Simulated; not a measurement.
**Migration barriers of interstitials in zincblende crystals**

Calculated with an electronic-structure code (density functional theory, PAW, plane waves); no spin–orbit coupling unless a column names it. Nudged elastic band with a climbing image, PBEsol, fixed supercells of 65 atoms, the single k point (¼, ¼, ¼), no charge corrections. The last column is HSE06 on the PBEsol first end and highest image.

| crystal | atom that jumps | cell charge | moment (μB) | jump of the moving atom (Å) | barrier forward (eV) | barrier back (eV) | HSE06 forward (eV) |
| --- | --- | --- | --- | --- | --- | --- | --- |
| AlAs | Mg | +2 | 0 (no spin) | 2.45 | 0.78 | 0.96 | 0.80 |
| AlN | Be | +2 | 0 (no spin) | 3.07 | 3.14 | 3.14 | -0.05 |
| AlP | Ag | +1 | 0 (no spin) | 2.35 | 0.25 | 0.47 | 0.28 |
| AlP | Au | +1 | 0 (no spin) | 3.83 | 0.42 | 0.42 | 0.42 |
| BeS | Au | +1 | 0 (no spin) | 1.80 | 0.29 | 0.29 | 0.35 |
| GaAs | Na | +1 | 0 (no spin) | 2.45 | 0.79 | 0.94 | – |
| GaP | Ag | +1 | 0 (no spin) | 2.33 | 0.19 | 0.35 | 0.25 |
| SiGe | Li | +1 | 0 (no spin) | 2.38 | ? | ? | ? |
| ZnS | Mg | +2 | 0 (no spin) | 2.32 | 0.83 | 0.75 | 0.94 |
| ZnS | Na | +1 | 0 (no spin) | 2.32 | 0.69 | 0.95 | 0.75 |

Q: Estimate the barrier for the jump of Li in SiGe (interstitial, charge +1).

A: The run gave 0.51 eV forward and 0.49 eV back, HSE06 0.53 eV forward.

Q: With an assumed attempt frequency of 10¹³ per second, and taking the larger of each row's two barriers, how often does the easiest jump occur at 300 K and at 1000 K?

A: Au in BeS (q = +1), 0.29 eV: 10¹³·exp(−0.29/0.02585) ≈ 1e+08 and 10¹³·exp(−0.29/0.08617) ≈ 3e+11 per second.

Each band follows one chosen jump, which needn't be the easiest path; unequal barriers mean that the two ends are different sites or relaxed differently. These are migration barriers alone; diffusion also needs the defect to form.

Ag and Au face lower barriers than Na and Mg in every row, with Li in SiGe in between. Ionic size alone can't explain this, since Ag⁺ is larger than Na⁺. A likelier reason is the filled d shell, which can mix with the empty s level and so keep some covalent bonding to the anions as the ion squeezes through the bottleneck. Na⁺ and Mg²⁺ rely mostly on electrostatics and pay more for the close contacts there. No host contains both a noble metal and Na or Mg, however, so the lattice may contribute to the contrast. Jump length doesn't set the order: Au moves much farther in AlP than Ag does, yet its barrier back is slightly lower.

Be in AlN has no usable barrier. A fall from 3.14 to -0.05 eV is far too large for an ordinary functional correction, and the negative value puts the supposed saddle below the starting point. This suggests that one of the calculations converged to a different electronic state.

Cost: 10 timed runs behind this (PBEsol path search; inputs of 65 atoms) took 16 to 61 s of wall time each (median 28 s), on one NVIDIA GB200 or GB300 or H100 GPU, with 4 to 8 threads of AMD EPYC 7R13 or Arm Neoverse V2. Launch command of the longest: `dft run in.yaml --threads 4 --pin off --max-ram 42750MiB --runs-dir r --events-out ev --progress --plain --backend cuda --devices 0, --max-vram 37GiB`. The machines were shared, and the program was a development build.
